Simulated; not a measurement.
Start of a relaxation of Ba2SrP2:

Space group Immm (No. 71). a = 4.150 Å, b = 5.850 Å, c = 12.200 Å, α = 90.00°, β = 90.00°, γ = 90.00°
```csv
atom,site,symmetry,x,y,z
Ba,4j,mm2,0.0000,0.5000,0.6667
Sr,2d,mmm,0.0000,0.5000,0.0000
P,4i,mm2,0.5000,0.5000,0.8333
```

Theory: DFT PBE, scalar-relativistic, plane waves, PAW. Cutoff 420 eV, Gaussian smearing, Γ-centred meshes. Cell and atoms relax first on a coarse mesh, the cell is then made exact in the group found at 0.06 to 0.08 Å, and last on a converged mesh; the steps can't lower the symmetry of their start. No spin polarisation.

A guess keeps its type if space group and coordination stay and the shape of the cell changes little (axis ratios within about 15 %, angles within 6°); the volume may change.

Q: Does it keep its structure type, or change into something else?

A: It keeps its type. The symmetry stays Immm (No. 71). The volume per atom grows by 40.4 %, from 29.6 to 41.6 Å³. The shortest distance goes from 2.90 Å (Ba–P and Sr–P) to 3.10 Å (Sr–P). Counting neighbours within 15 % of an atom's shortest distance, the start has Ba 4, P 6, Sr 4 and the end Ba 4, P 6, Sr 4.

Energies over the elements count from the elements' standard structures at the same level, with no fitted energy shifts. The references include black phosphorus.

Q: At what energy does it end?

A: −0.96 eV/atom.

The last run used an 8×8×8 mesh for its 5-atom cell and Gaussian smearing of 0.10 eV. The reference form of P is held partly by dispersion forces, which this level lacks. A structure relaxed within its symmetry needn't be a true minimum. Another cell of the same search, in P3m1, lies 68 meV/atom lower, so this cell isn't the stable form at this level.

Cost: 3 of the runs behind this (PBE cell relaxation; inputs of 5 atoms) needed 16 to 77 s of wall time each, on one thread of AMD EPYC 9R45 (Zen 5). Launch command: `dft run input.yaml --threads 1 --pin off --max-ram 2560MiB --backend cpu --events-out ev --progress --plain --runs-dir out`. The hosts were shared, so the times are rough. The program was a development build.
